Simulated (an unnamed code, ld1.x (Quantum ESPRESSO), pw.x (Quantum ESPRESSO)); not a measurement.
# Equation-of-state test of one PAW potential (zinc)

zinc, PAW, made with ld1.x (Quantum ESPRESSO) 7.5 (PBE, scalar-relativistic). Core [Ne], reference 3s2 3p6 3d10 4s0 4p0 (charge +2). Waves: 3s (bound): rcut 1.12, rcutus 1.18 bohr; 4s (bound, empty): rcut 1.12, rcutus 1.18 bohr; 3p (bound): rcut 1.74, rcutus 1.92 bohr; 4p (bound, empty): rcut 1.74, rcutus 1.92 bohr; 3d (bound): rcut 1.42, rcutus 1.98 bohr; 3d channel at -1.85 Ry: rcut 1.42, rcutus 1.98 bohr. Local part: all-electron potential smoothed inside 1.98 bohr (lloc = -1). Core correction: Bessel-smoothed model core inside 0.95 bohr. Augmentation charge: BESSEL, radius 1.30 bohr.

Atomic tests: cutoffs needed: 40 Ry and 70 Ry (the cutoffs (Ry, on a coarse ladder) from which the occupation-weighted sum of valence levels, in a spherical-Bessel basis at the reference potential, stays within 10 and 1 mRy of its value at 400 Ry); ghost test: no extra level below or beside the all-electron valence levels (s, p, d, f tested) (spherical-Bessel basis up to 400 Ry, 20 bohr box); configuration tests: test run stopped at test 3 of 7 (negative rho).

Crystal test: sc Zn in pw.x 7.5, no spin, 12³ k-points, Fermi–Dirac smearing 0.01 Ry, cutoffs 85/680 Ry. The reference is all-electron LAPW (unnamed code) with the same functional, mesh and smearing; V0 and B0 come from Birch–Murnaghan fits to the pressures at five volumes. Errors are pseudo minus all-electron; Δ is the rms difference of the E(V) curves that follow from these fits, minima aligned, over ±6 % about the mean V0. Mesh and smearing are coarse, so the numbers serve the comparison and aren't converged zero-temperature values; the lattice is a test structure that the element need not adopt.

All-electron: a0 = 2.629 Å (V0 = 18.18 Å³/atom), B0 = 47.8 GPa.

Problem. How far does the potential miss the all-electron equation of state?

Solution. mean pressure error (GPa): -4.24. The pressure does not cross zero within the volumes sampled, so no fit is given. This is a poor potential for the solid. Atomic configuration tests: test run stopped at test 3 of 7 (negative rho).

```tsv
V (Å³/atom)	P all-electron (GPa)	P pseudo (GPa)
17.368	2.47	-1.95
17.825	1.00	-3.46
18.282	-0.26	-4.49
18.739	-1.33	-5.47
19.196	-2.24	-6.23
```

The run at the middle volume (84 k-points, 25 iterations) took about 68 s on one core of a shared host (Intel(R) Xeon(R) Platinum 8488C, 192 threads, 744 GiB, load 49).
